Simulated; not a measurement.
**Zn3HgS4: the band gap up the ladder of functionals**

The task here is to estimate one member of a computed series from the others.

The runs shown are made with an electronic-structure code. PAW datasets, plane waves. The calculation is spin-unpolarised, and the structure need not be a phase that has been made.

## Starting point

The cell was relaxed beforehand with r2SCAN.

Space group I-42m (No. 121), tetragonal; a = 5.525 Å, c = 11.001 Å in the conventional setting, 20.99 Å³ an atom. Zn has 4 S at 2.35 Å; S has 3 Zn at 2.33–2.35 Å and 1 Hg at 2.54 Å; Zn has 4 S at 2.33 Å; Hg has 4 S at 2.54 Å.

Structure file:

Space group I-42m (No. 121). a = 5.525 Å, b = 5.525 Å, c = 11.001 Å, α = 90.00°, β = 90.00°, γ = 90.00°
```tsv
atom	site	symmetry	x	y	z
Zn	4d	-4..	0.0000	0.5000	0.2500
S	8i	..m	0.2330	0.7670	0.3676
Zn	2b	-42m	0.5000	0.5000	0.0000
Hg	2a	-42m	0.0000	0.0000	0.0000
```

The first run:

File input.yaml:

```yaml
crystal:
  lattice:
    - [-2.7624600005, 2.7624600005, 5.5002523835]
    - [2.7624600005, -2.7624600005, 5.5002523835]
    - [2.7624600005, 2.7624600005, -5.5002523835]
  atoms:
    - { symbol: Zn, position: [0.75, 0.25, 0.5] }
    - { symbol: S, position: [0.134648626, 0.6005621594, 0.0] }
    - { symbol: Zn, position: [0.5, 0.5, 0.0] }
    - { symbol: S, position: [0.865351374, 0.865351374, 0.4659135334] }
    - { symbol: Zn, position: [0.25, 0.75, 0.5] }
    - { symbol: S, position: [0.6005621594, 0.134648626, 0.0] }
    - { symbol: Hg, position: [0.0, 0.0, 0.0] }
    - { symbol: S, position: [0.3994378406, 0.3994378406, 0.5340864666] }
kpoints:
  mp_grid: { grid: [6, 6, 6] }
  band_path:
    path:
      - [[0.0, 0.0, 0.0], [1.468420537086e-17, -1.468420537086e-17, 0.5], [0.25, 0.25, 0.25], [-2.698487963441e-17, 0.5, 2.698487963441e-17], [0.0, 0.0, 0.0], [0.5, 0.5, -0.5], [0.3130618590441, 0.6869381409559, -0.3130618590441]]
      - [[-0.3130618590441, 0.3130618590441, 0.3130618590441], [0.0, 0.0, 0.0]]
      - [[1.468420537086e-17, -1.468420537086e-17, 0.5], [-0.1261237180882, 0.1261237180882, 0.5]]
      - [[0.5, 0.5, -0.1261237180882], [0.5, 0.5, -0.5]]
    npoints: 10
hamiltonian:
  xc: pbe
scf:
  occupations: { method: fermi_dirac, width: 0.02 }
  n_extra_bands: 6
output:
  forces: true
  stress: true
  eigenvalues: true
  write_density: true
  write_potential: true
  elf: true
  volumetric_format: npy
```

Started as:

```bash
dft run input.yaml --threads 2 --pin off --max-ram 29491MiB --backend cpu --events-out ev --progress --plain --runs-dir out
```

Among the steps run: PBE bands along the symmetry lines; Single point with r2SCAN; Single point with HSE06; PBE+SOC at the same geometry; Single point with PBE0.

One of the session's tables, all rows but one given; the rest of the session is left out.

```
  level  gap (eV)
    PBE      1.28
 r2SCAN      1.72
  HSE06      2.38
PBE+SOC      1.27
   PBE0         ?
```

Q: Estimate the row for PBE0 from the others.

**Answer.** gap (eV): 3.03. In the column «gap (eV)» it is the highest.

Meshes: PBE 6×6×6, r2SCAN 6×6×6, HSE06 4×4×4, PBE+SOC 6×6×6, PBE0 4×4×4

What this shows: The gap runs from 1.27 eV (PBE+SOC) to 3.03 eV (PBE0). PBE reaches 54 % of the HSE06 value, and r2SCAN 72 %. PBE0 lies 0.65 eV above HSE06, which differs from it by screening the long-range exchange.

Limits of these values: Warnings in the runs' records: stress scf threshold loose, stress exchange threshold loose.

Cost: 5 timed runs behind this (inputs of 8 atoms) needed 9.3 to 70 s of wall time each (median 24 s), on 2 threads of AMD EPYC 7R13 (Zen 3), plus one NVIDIA H100 GPU for 3 of the runs. For example: PBE band structure, 22 s on 2 threads; r2SCAN single point, 24 s on 2 threads; HSE06 single point, 65 s on one NVIDIA H100 GPU, with 2 threads; PBE0 single point, 70 s on one NVIDIA H100 GPU, with 2 threads. The times give a sense of scale, and aren't a controlled comparison. The hosts were shared with other jobs. The program was a development build.
